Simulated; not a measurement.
The calculation used an electronic-structure code, DFT PBE, scalar-relativistic, plane waves, PAW. Settings: cutoff 420 eV, Γ-centred meshes spaced at most about 0.3 Å⁻¹, and about 0.25 Å⁻¹ or finer for metals (2π included), Gaussian smearing. No spin polarisation.

Each guess is relaxed in cell and atoms at zero pressure, on a coarse mesh first where it starts far from rest and then on a converged one. The steps can't lower the symmetry of the start, but it can rise. Energies are static (0 K, no zero-point motion).

Two unrelaxed guesses for Li7Sb:

A.

```xyz
8
Lattice="2.8547 1.6482 3.7511 -2.8547 1.6482 3.7511 0.0000 -3.2963 3.7511" Properties=species:S:1:pos:R:3 pbc="T T T"
Li    0.0000   -1.6482    1.8756
Li    1.4273    0.8241    1.8756
Li   -1.4273    0.8241    1.8756
Li    0.0000    0.0000    8.8498
Li    0.0000    0.0000    2.4035
Li    0.0000    0.0000    4.3237
Li    0.0000    0.0000    6.9296
Sb    0.0000    0.0000    0.0000
```

B.

```xyz
8
Lattice="0.0000 3.7128 3.7128 3.7128 0.0000 3.7128 3.7128 3.7128 0.0000" Properties=species:S:1:pos:R:3 pbc="T T T"
Li    0.0000    1.8564    1.8564
Li    3.7128    1.8564    1.8564
Li    1.8564    0.0000    1.8564
Li    1.8564    3.7128    1.8564
Li    1.8564    1.8564    0.0000
Li    1.8564    1.8564    3.7128
Li    3.7128    3.7128    3.7128
Sb    0.0000    0.0000    0.0000
```

Question: Which guess leads to the lower structure, and by how much?

Answer: B ends lower, by 83 meV/atom. A: R-3m at 13.2 Å³/atom → R-3m at 18.9 Å³/atom; B: Fm-3m at 12.8 Å³/atom → Fm-3m at 18.8 Å³/atom. Counting Li atoms around Sb (those within 1.25 times the shortest such distance or 1.15 times the sum of covalent radii; a plus sign parts nearer from farther groups), the end of A has Sb 6+6+6 and the end of B has Sb 12. End of A. Conventional cell: a = 5.021 Å, c = 20.764 Å. Around Li on a site of symmetry 2/m lie 4 Li at 2.51 Å and 6 Li at 2.97–3.00 Å; Li on a site of symmetry 3m is surrounded by 1 Li at 2.70 Å, 6 Li at 2.97–3.05 Å, 3 Sb at 3.03 Å and 3 Li at 3.38 Å; Sb is surrounded by 6 Li at 3.03 Å, 6 Li at 3.43 Å and 6 Li at 3.75 Å; 1 more site not described. End of B. Conventional cell: a = 8.446 Å. Around Li on a site of symmetry mmm lie 10 Li at 2.99 Å and 2 Sb at 2.99 Å; Li on a site of symmetry m-3m is surrounded by 12 Li at 2.99 Å; Sb has 12 Li at 2.99 Å.

Ends held by symmetry can be saddle points. Neither end is the lowest form computed: that has space group P-6m2 (No. 187) and lies 47 meV/atom below the better end. These runs have no spin–orbit coupling, which can matter for Sb. Some types were kept out of the candidates beforehand, so the set may lack a known form.
